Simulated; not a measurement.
Theory: DFT PBE, scalar-relativistic, plane waves, PAW. Settings: cutoff 420 eV, Γ-centred meshes spaced at most about 0.3 Å⁻¹, and about 0.25 Å⁻¹ or finer for metals (2π included), Gaussian smearing. Spin is collinear in cells that carry moments; the others ran without spin or lost their moments.

These are static total energies at zero pressure.

**Question.** Order these relaxed structures of Sr3RuO by energy, lowest first, with the energy over the lowest of them.
A.
(parallel moments up to 0.6 μB)
```xyz
5
Lattice="5.0143 0.0000 0.0000 0.0000 5.0143 0.0000 0.0000 0.0000 5.0143" Properties=species:S:1:pos:R:3 pbc="T T T"
Sr    2.5071    0.0000    0.0000
Sr    0.0000    0.0000    2.5071
Sr    0.0000    2.5071    0.0000
Ru    2.5071    2.5071    2.5071
O     0.0000    0.0000    0.0000
```

B.
(parallel moments up to 0.4 μB)
```xyz
10
Lattice="-3.5089 3.5089 5.0254 3.5089 -3.5089 5.0254 3.5089 3.5089 -5.0254" Properties=species:S:1:pos:R:3 pbc="T T T"
Sr    0.0000    0.0000    7.5380
Sr    0.0000    0.0000    2.5127
Sr    1.3301    4.8391    0.0000
Sr    2.1788   -1.3301    5.0254
Sr    2.1788    1.3301    0.0000
Sr    1.3301    2.1788    5.0254
Ru    3.5089    0.0000    2.5127
Ru    0.0000    3.5089    2.5127
O     0.0000    0.0000    0.0000
O     0.0000    0.0000    5.0254
```

C.
(no moments)
```xyz
10
Lattice="3.7055 0.0000 0.0000 0.0000 3.7055 0.0000 0.0000 0.0000 18.6796" Properties=species:S:1:pos:R:3 pbc="T T T"
Sr    0.0000    1.8528   14.5900
Sr    1.8528    0.0000   17.4148
Sr    1.8528    0.0000    4.0897
Sr    0.0000    1.8528    1.2649
Sr    1.8528    0.0000    7.4702
Sr    0.0000    1.8528   11.2094
Ru    0.0000    1.8528    5.6899
Ru    1.8528    0.0000   12.9897
O     0.0000    1.8528   17.4410
O     1.8528    0.0000    1.2387
```

D.
(parallel moments up to 0.6 μB)
```xyz
10
Lattice="7.0296 0.0000 0.0000 -3.5148 6.0878 0.0000 0.0000 0.0000 5.9425" Properties=species:S:1:pos:R:3 pbc="T T T"
Sr    1.7375    1.0032    4.4568
Sr    0.0000    2.0063    1.4856
Sr    5.2921    1.0032    4.4568
Sr    3.5148    4.0815    4.4568
Sr   -1.7773    5.0847    1.4856
Sr    1.7773    5.0847    1.4856
Ru    0.0000    4.0586    4.4568
Ru    3.5148    2.0293    1.4856
O     0.0000    0.0000    2.9712
O     0.0000    0.0000    0.0000
```

**Answer.** C (0 meV/atom), B (41 meV/atom), A (78 meV/atom), D (136 meV/atom). Forms: C P4/nmm; B I4/mcm; A antiperovskite type, Pm-3m; D P6_3/mmc. Counting Ru or Sr atoms around O (for each partner element, those within 1.25 times its shortest distance or 1.15 times the sum of covalent radii, where it is the nearest in units of that sum or under 1.3): C has O 6; B has O 6; A has O 6; D has O 6. All come from invented guesses.

A magnetic state wasn't ruled out in cells without spin, among them P4/nmm. Another magnetic order may lie lower. Cells relaxed within their symmetry can be saddle points. Some structure types and database cells were kept out of the candidates from the start, so a known form may be missing.
